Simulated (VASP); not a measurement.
# CaF2 in VASP: how settings move the PBE single point

The PBE single point of CaF2 (fluorite), under +2.0 % biaxial strain in x and y, free along z is repeated with altered inputs. Which of them can be trusted?

The runs shown are made with VASP 6.6.1. PAW datasets, plane waves. The values are computed, spin-unpolarised, and not measurements.

**1. The cell**

The cell comes from an earlier relaxation with r2SCAN in another program, then strained, with the atoms relaxed again.

The symmetry is I4/mmm (No. 139, tetragonal); conventional cell a = 3.923 Å, c = 5.381 Å, 13.80 Å³ an atom. Near Ca stand 8 F at 2.38 Å; near F stand 4 Ca at 2.38 Å and 2 F at 2.69 Å.

As a file:

```cif
data_structure
_symmetry_space_group_name_H-M 'P 1'
_symmetry_Int_Tables_number 1
_cell_length_a 3.8645
_cell_length_b 3.8645
_cell_length_c 3.9230
_cell_angle_alpha 59.498
_cell_angle_beta 59.498
_cell_angle_gamma 61.004
_cell_volume 41.41
loop_
_atom_site_label
_atom_site_type_symbol
_atom_site_fract_x
_atom_site_fract_y
_atom_site_fract_z
_atom_site_occupancy
Ca1 Ca 0.00000 0.00000 0.00000 1
F1 F 0.25000 0.25000 0.25000 1
F2 F 0.75000 0.75000 0.75000 1
```

**2. Baseline**

INCAR

```
ENCUT = 520.000000
SIGMA = 0.020000
EDIFF = 1.00e-07
GGA = PE
PREC = Accurate
IBRION = -1
ISIF = 2
ISMEAR = -1
NBANDS = 19
NELM = 120
NSW = 0
LASPH = .TRUE.
LCHARG = .TRUE.
LELF = .TRUE.
LWAVE = .FALSE.
LREAL = .FALSE.
```

KPOINTS

```
KPOINTS created by Atomic Simulation Environment
0
Gamma
8 8 8
0 0 0
```

POSCAR

```
Ca F
 1.0000000000000000
     0.0000000000000000    2.7739848333000001    2.6906520933000002
     2.7739848333000001    0.0000000000000000    2.6906520933000002
     2.7739848333000001    2.7739848333000001    0.0000000000000000
 Ca  F
   1   2
Cartesian
  0.0000000000000000  0.0000000000000000  0.0000000000000000
  1.3869924166500001  1.3869924166500001  1.3453260466500001
  4.1609772499500002  4.1609772499500002  4.0359781399500001
```

A file KPOINTS_OPT adds named points for the levels; it doesn't enter the self-consistent loop.

Potentials: the recommended PBE PAW datasets, 24 valence electrons.

On the command line:

```sh
mpirun -np 1 vasp_std
```

**3. Try 1**

Changes to INCAR since step 2:

```diff
@@ -12,5 +12,6 @@
 LASPH = .TRUE.
-LCHARG = .TRUE.
-LELF = .TRUE.
+LCHARG = .FALSE.
 LWAVE = .FALSE.
 LREAL = .FALSE.
+MAXMIX = 40
+ISYM = 3
```

KPOINTS is that of step 2.

POSCAR is that of step 2.

**4. Try 2**

INCAR

```
ENCUT = 520.000000
SIGMA = 0.020000
EDIFF = 1.00e-07
PREC = Accurate
IBRION = -1
ISIF = 2
ISMEAR = -1
NBANDS = 19
NELM = 120
NSW = 0
LASPH = .TRUE.
LCHARG = .FALSE.
LWAVE = .FALSE.
LREAL = .FALSE.
GGA = AM
```

KPOINTS is that of step 2.

POSCAR is that of step 2.

**5. Try 3**

INCAR

```
ENCUT = 520.000000
EDIFF = 1.00e-07
GGA = PE
PREC = Accurate
IBRION = -1
ISIF = 2
NSW = 0
LASPH = .TRUE.
LCHARG = .FALSE.
LWAVE = .FALSE.
LREAL = .FALSE.
ISMEAR = -5
SIGMA = 0.1
NBANDS = 14
NELM = 61
```

KPOINTS

```
KPOINTS created by Atomic Simulation Environment
0
Monkhorst-Pack
8 8 8
0 0 0
```

POSCAR is that of step 2.

Q: Predict the outcome of this session. Wanted: for each run, changed; ending; energy change; pressure; electronic steps; usable.

As calculated:

| run | changed | ending | energy change (meV/atom) | pressure (GPa) | gap on the mesh (eV; negative: overlap) | electronic steps | time | usable |
| --- | --- | --- | --- | --- | --- | --- | --- | --- |
| ref. | – | converged | 0 | 1.1 | 7.05 | 15 | 24 s | yes |
| 1 | MAXMIX = 40, ISYM = 3 | crashed | – | – | – | 5 | 7.1 s | no |
| 2 | GGA = AM | converged | – | -1.5 | 7.10 | 15 | 24 s | yes |
| 3 | ISMEAR = -5, SIGMA = 0.1, NBANDS = 14, NELM = 61, shifted mesh | converged | 0.0 | 1.1 | 7.18 | 15 | 43 s | yes |

**Reading.** Of 3 altered inputs, 1 gave no result, 2 gave usable results.

Cost: 4 timed runs behind this (inputs of 3 atoms; 1 unconverged or failed) lasted 7.1 to 43 s of wall time each, on one MPI rank of Intel Xeon 6975P-C. Among them: PBE single point, 24 s. The hosts were shared with other jobs, which can slow a run.
